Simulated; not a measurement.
A relaxed cell of SiGe3C4 is given with its symmetry left out. The cell was found from a structure generator's guess, not taken from experiment.

Level of theory: DFT PBE, scalar-relativistic, plane waves, PAW. Cutoff 420 eV, Γ-centred mesh, Gaussian smearing, no spin polarisation.

```
CELL_PARAMETERS angstrom
4.54902 0.00000 0.00000
0.00000 4.54902 0.00000
0.00000 0.00000 4.54902
ATOMIC_POSITIONS crystal
Si 0.50000 0.50000 0.50000
Ge 0.00000 0.50000 0.00000
Ge 0.00000 0.00000 0.50000
Ge 0.50000 0.00000 0.00000
C 0.25731 0.74269 0.74269
C 0.25731 0.25731 0.25731
C 0.74269 0.74269 0.25731
C 0.74269 0.25731 0.74269
```

The zero of energy is the elements' standard structures at the same level; no fitted shifts are applied.

Question: What space group does it have?

Answer: P-43m (No. 215), with Si and Ge ordered on zinc blende sites. Conventional cell: a = 4.549 Å. Around Si lie 4 C at 1.91 Å; Ge has 4 C at 1.99 Å; C has 1 Si at 1.91 Å and 3 Ge at 1.99 Å.

Question: How far does it lie from the elements in energy?

Answer: +0.285 eV/atom. A positive value: parting into the elements would lower its energy.

Question: Is it a metal?

Answer: No, the gap on the 6×6×6 mesh is 1.77 eV.

The last run used a 6×6×6 mesh for its 8-atom cell and Gaussian smearing of 0.02 eV. Kohn–Sham gaps at this level usually fall short of measured ones. The reference form of C is held partly by dispersion forces, which this level lacks. Symmetry constrained the relaxation, so the result can be a saddle point.

Wall time of the runs with 8 atoms in the input, where recorded: PBE single point, 4.6 s; PBE cell relaxation (2 runs), 23 to 29 s each. They ran on one thread of AMD EPYC 7R43 (Zen 3). Launch command: `dft run input.yaml --threads 1 --pin off --max-ram 2560MiB --backend cpu --events-out ev --progress --plain --runs-dir out`. Each time covers all that its run computed. The hosts were shared, so the times are rough. The program was a development build.
